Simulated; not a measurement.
Here is an unrelaxed guess for GaSbTeSe2.

```
CELL_PARAMETERS angstrom
5.02593 0.00000 0.00000
0.00000 5.02593 0.00000
0.00000 0.00000 5.05636
ATOMIC_POSITIONS crystal
Ga 0.00000 0.00000 0.00000
Sb 0.50000 0.50000 0.50000
Te 0.50000 0.50000 0.00000
Se 0.50000 0.00000 0.50000
Se 0.00000 0.50000 0.50000
```

The calculation used an electronic-structure code, DFT PBE, scalar-relativistic, plane waves, PAW. Plane waves to 420 eV, a k mesh through Γ of 4×4×4 on the computed 5-atom cell and Gaussian smearing (0.10 eV); no spin polarisation.

Formation energies are uncorrected and refer to the elements' standard structures at the same level.

Task: Estimate its pressure, forces and energy as it stands.

Result: The pressure is 17.0 GPa (the mean over three directions, positive in compression), the largest force is 0.00 eV/Å (symmetry fixes the atoms), and the energy is +0.68 eV/atom against the elements. The shortest distance is 2.51 Å.

Task: Is it a good guess?

Result: A rough one: relaxing gains about 0.38 eV/atom (the start's value is from the coarse mesh, so the gain is rough) in 14 ionic steps and ends at +0.31 eV/atom on the finer mesh. The symmetry stays P4/mmm (No. 123). The volume per atom grows by 30.9 %, from 25.5 to 33.4 Å³. The shortest distance goes from 2.51 Å (Sb–Se) to 2.68 Å (Sb–Se). Conventional cell: a = 5.362 Å, c = 5.814 Å. Ga is surrounded by 4 Te at 3.79 Å and 8 Se at 3.95 Å (long contacts); around Sb lie 4 Se at 2.68 Å and 2 Te at 2.91 Å; Te is surrounded by 2 Sb at 2.91 Å and 4 Ga at 3.79 Å; Se is surrounded by 2 Sb at 2.68 Å, 4 Se at 3.79 Å, 4 Ga at 3.95 Å and 4 Te at 3.95 Å.

The last run used an 8×8×8 mesh for its 5-atom cell and Gaussian smearing of 0.10 eV. These runs have no spin–orbit coupling, which can matter for Sb and Te. The reference forms of Se and Te are held partly by dispersion forces, which this level lacks. The relaxation can't lower the symmetry of the start, and the grade says only how near the guess is to its own end. Symmetry constrained the relaxation, so the result can be a saddle point. Another cell of GaSbTeSe2 relaxed alike, in P3m1, lies 0.63 eV/atom lower, so this cell isn't the stable form at this level.

Wall-clock times with 5 atoms in the input, where recorded: PBE single point, 4.3 s; PBE cell relaxation (4 runs), 38 s to 3.3 min each. They ran on one thread of Intel Xeon 6975P-C (Granite Rapids). Launch command: `dft run input.yaml --threads 1 --pin off --max-ram 2560MiB --backend cpu --events-out ev --progress --plain --runs-dir out`. The times give a sense of scale, and aren't a controlled comparison. The hosts were shared, and the program was a development build.
